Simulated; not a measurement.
input.yaml

```yaml
crystal:
  lattice:
    - [-2.8843800514, 2.8835628277, 1.234648046]
    - [2.8835628277, -2.8843800514, 1.234648046]
    - [1.6583586937, 1.6583586937, -1.2361447927]
  atoms:
    - { symbol: Mn, position: [0.9999986299, 1.3701e-06, 0.0], spin: 0.63 }
    - { symbol: Mn, position: [0.7500013701, 0.2499986299, 0.5], spin: 0.63 }
hamiltonian:
  xc: blyp
  pseudopotentials:
    kind: paw
    paw:
      Mn: "pseudopotentials/Mn.paw"
basis:
  ecutwfc: 420
  fft_grid_basis: typed
kpoints:
  mp_grid: { grid: [17, 17, 15], shift: [0, 0, 0] }
magnetization:
  spin_polarized: true
scf:
  occupations: { method: fermi_dirac, width: 0.05 }
  lower_state_search: "off"
output:
  stress: true
```

Terminal output

```
Engine: dft, aarch64-unknown-linux-gnu
Pseudopotentials: kind: paw
Pseudopotential: Mn, paw, valence charge 15, recommended cutoff 420 eV (normal) 
Functional definition: BLYP
  parameter beta = 0.0042
  parameter a = 0.04918
  parameter b = 0.132
  parameter c = 0.2533
  parameter d = 0.349
  exchange = b88_x(beta = beta)
  correlation = lyp_c(a = a, b = b, c = c, d = d)
Crystal: 2 atoms, lattice volume = 23.614 Å³
Basis set: ecut = 420 eV, 463 PW (Γ), exchange–correlation on 60×60×36 points (8 copies of the dense FFT grid, shifted against one another)
Bands: 20, of which v1, the nominal top of the filled ones, is band 15 counted from 1 (14 counted from 0)
Symmetry: 4 space group operations
Space group: C2/c (ITA 15), of the structure as read, at distance tolerance 2.9e-5 Å
Magnetic group: BNS 15.85 (UNI 92), of the structure as read, at distance tolerance 2.9e-5 Å
k-points: 1152 of 4335
Non-local potential: Mn, projectors of the file, l = 0: 3, l = 1: 2, l = 2: 3, l = 3: 1
PAW form: soft (Blöchl's): semilocal exchange-correlation on the pseudo side does not see the compensation charge
PAW frozen core: Mn, regenerated for the run's functional, and the local potential with it (the file was generated under x = pbe(κ = 0.804, μ = 0.2195149727645171), c = pbe(β = 0.06672455060314922))
PAW one-centre angular grid: Mn, 590 points (default); XC on 64 Gauss nodes
Initial density: superposition of atomic densities (chi_scale 0.1, normalization cell)
Starting moments: Σ|m| = 1.26 μB on 2 of 2 sites
Initial wavefunctions: pseudopotential atomic-orbital guess
Functional: x = b88, c = lyp
SCF iter   1: F=—  HF=-7812.125102 eV  |F-HF|=—  |Δ(HF+E_count)|=         —  Δρ=4.89e-2 (↑4.89e-2 ↓4.01e-2)  dr2=1.18e0  dr2_m=1.79e-2  M=1.052 μB ∫|m|=1.055 μB  β_m=0.30  ethr=3.10e-3  ⟨swp⟩=3.2  Hψ=165332  notcnv=0
SCF iter   2: F=—  HF=-7811.860466 eV  |F-HF|=—  |Δ(HF+E_count)|=   2.65e-1  Δρ=1.92e-2 (↑1.77e-2 ↓1.92e-2)  dr2=1.84e-1  dr2_m=5.97e-3  M=1.083 μB ∫|m|=1.090 μB  β_m=0.30  ethr=3.10e-3  ⟨swp⟩=2.4  Hψ=78512  notcnv=0  defer=5
SCF iter   3: F=—  HF=-7811.813928 eV  |F-HF|=—  |Δ(HF+E_count)|=   4.65e-2  Δρ=9.66e-3 (↑5.58e-3 ↓9.66e-3)  dr2=1.40e-2  dr2_m=3.70e-3  M=1.113 μB ∫|m|=1.123 μB  β_m=1.00  ethr=6.12e-4  ⟨swp⟩=2.0  Hψ=71813  notcnv=0  defer=5
...
SCF iter  15: F=—  HF=-7811.833321 eV  |F-HF|=—  |Δ(HF+E_count)|=   3.90e-4  Δρ=1.71e-3 (↑1.71e-3 ↓1.01e-3)  dr2=2.47e-4  dr2_m=2.28e-4  M=1.369 μB ∫|m|=1.399 μB  β_m=0.30  ethr=4.91e-9  ⟨swp⟩=2.7  Hψ=89221  notcnv=0  defer=5
Mixer restart at iter 15: flushing history
spin-set hold released at iteration 15 (site moments' squared step at or under half its running peak, from the soft ceiling on): the magnetisation degrees of freedom join the quasi-Newton model from the next iteration; the mixer history was flushed
SCF iter  16: F=—  HF=-7811.833822 eV  |F-HF|=—  |Δ(HF+E_count)|=   5.01e-4  Δρ=1.52e-3 (↑1.52e-3 ↓1.42e-3)  dr2=4.75e-5  dr2_m=4.11e-4  M=1.379 μB ∫|m|=1.410 μB  β_m=0.65  ethr=4.91e-9  ⟨swp⟩=3.0  Hψ=100964  notcnv=0  defer=5
SCF iter  17: F=—  HF=-7811.834859 eV  |F-HF|=—  |Δ(HF+E_count)|=   1.04e-3  Δρ=3.00e-3 (↑3.00e-3 ↓1.47e-3)  dr2=4.13e-4  dr2_m=1.06e-3  M=1.418 μB ∫|m|=1.450 μB  β_m=0.64  ethr=4.91e-9  ⟨swp⟩=3.6  Hψ=122486  notcnv=0  defer=5
SCF iter  18: F=—  HF=-7811.835215 eV  |F-HF|=—  |Δ(HF+E_count)|=   3.57e-4  Δρ=2.12e-3 (↑1.71e-3 ↓2.12e-3)  dr2=6.61e-5  dr2_m=7.65e-4  M=1.448 μB ∫|m|=1.481 μB  β_m=0.24  ethr=4.91e-9  ⟨swp⟩=3.7  Hψ=122938  notcnv=0  defer=5
SCF iter  19: F=—  HF=-7811.835430 eV  |F-HF|=—  |Δ(HF+E_count)|=   2.14e-4  Δρ=1.31e-3 (↑1.31e-3 ↓1.31e-3)  dr2=6.13e-6  dr2_m=3.63e-4  M=1.469 μB ∫|m|=1.504 μB  β_m=0.47  ethr=4.91e-9  ⟨swp⟩=2.8  Hψ=94472  notcnv=0  defer=5
SCF iter  20: F=—  HF=-7811.835740 eV  |F-HF|=—  |Δ(HF+E_count)|=   3.11e-4  Δρ=1.90e-4 (↑1.70e-4 ↓1.90e-4)  dr2=1.62e-6  dr2_m=5.54e-6  M=1.518 μB ∫|m|=1.555 μB  β_m=0.87  ethr=4.91e-9  ⟨swp⟩=3.1  Hψ=108286  notcnv=0  defer=5
SCF iter  21: F=—  HF=-7811.835800 eV  |F-HF|=—  |Δ(HF+E_count)|=   5.94e-5  Δρ=9.64e-5 (↑8.70e-5 ↓9.64e-5)  dr2=2.99e-8  dr2_m=1.79e-6  M=1.547 μB ∫|m|=1.585 μB  β_m=0.94  ethr=4.91e-9  ⟨swp⟩=3.0  Hψ=96752  notcnv=0  defer=5
iter 22 did not close the SCF: its close was put off for a magnetic moment that had not settled (scf_convergence_deferred on its scf_iter line)
SCF iter  22: F=-7811.835801 eV  HF=-7811.835801 eV  |F-HF|=4.21e-8  |Δ(HF+E_count)|=   1.50e-6  Δρ=1.80e-5 (↑1.80e-5 ↓1.45e-5)  dr2=1.27e-8  dr2_m=5.11e-8  M=1.543 μB ∫|m|=1.582 μB  β_m=0.97  ethr=9.98e-11  ⟨swp⟩=4.8  Hψ=169048  notcnv=0
iter 23 did not close the SCF: its close was put off for a magnetic moment that had not settled (scf_convergence_deferred on its scf_iter line)
SCF iter  23: F=-7811.835801 eV  HF=-7811.835801 eV  |F-HF|=2.99e-8  |Δ(HF+E_count)|=   1.00e-7  Δρ=6.38e-6 (↑6.38e-6 ↓6.21e-6)  dr2=3.71e-8  dr2_m=4.71e-9  M=1.542 μB ∫|m|=1.581 μB  β_m=0.80  ethr=4.23e-11  ⟨swp⟩=2.0  Hψ=172101  notcnv=0
SCF iter  24: F=-7811.835801 eV  HF=-7811.835801 eV  |F-HF|=4.52e-9  |Δ(HF+E_count)|=   7.23e-9  Δρ=4.86e-6 (↑4.86e-6 ↓4.45e-6)  dr2=6.89e-9  dr2_m=4.00e-9  M=1.542 μB ∫|m|=1.581 μB  ethr=4.23e-11  ⟨swp⟩=2.0  Hψ=157982  notcnv=0
SCF 1 converged in 24 iterations: F = -7811.835801 eV  dr2 = 6.89e-9
SCF converged after 24 iterations
Magnetization: 1.5425 μB (15.7712 up, 14.2288 down)
Absolute magnetization: 1.5812 μB (∫|ρ↑−ρ↓|, with the PAW one-centre terms)
Spin contamination: 0.0163 ħ² per cell (⟨S²⟩ above its minimum at these occupations)
Per-site moments (μB) at R_I (Å): [(0.7614060960492719, 1.0030303883613667), (0.7614060960492722, 1.0030303883613667)]
Free energy (F): -7811.835801 eV
Harris-Foulkes:  -7811.835801 eV  (|F-HF|=4.52e-9)
Internal energy: -7811.805989 eV  (E = F + TS)
E sigma→0 (E₀):  -7811.820895 eV
Entropy (-TS):   -0.029813 eV (-14.906 meV/atom)
Fermi energy:    18.767935 eV
--- Per-component energies (eV) ---
  E_band       = -358.331445
  E_kinetic    = 613.796910
  E_local      = -3343.346734  (includes V_loc(G=0)·N_el)
  E_nonlocal   = 474.652820
  E_hartree    = 1386.598429
  E_xc         = -225.925567
  E_vxc        = -288.715365  (∫ρ·V_xc dr)
  E_paw        = -2613.949232  (= ΣΔE_a)
  E_vpaw       = -587.915619  (= ΣTr[D̂ρ^β])
  E_aug_tail   = -0.000020  (compensation charges beyond the density's cutoff)
  E_ewald      = -4103.657359
  E_core_change = 0.024765  (= ΣΔE_core)
  E_smearing   = -0.029813  (= −TS)
  E_closure    = 0.000000  (closes the sum)
  Σ components = -7811.835801   (vs F -7811.835801, Δ=0.00e0)
--- Stress (GPa, compression-positive) ---
       -7.843407       0.080602       0.026614
        0.080602      -7.843407       0.026614
        0.026585       0.026585      -7.006192
  P = ⅓ Tr σ = -7.5643 GPa (-75.643 kbar)
```

Timing: the BLYP equation of state behind this (2 atoms in its input) needed 1.8 min (wall time) on 2 threads of Arm Neoverse V1. The host was shared with other jobs. The program was a development build.
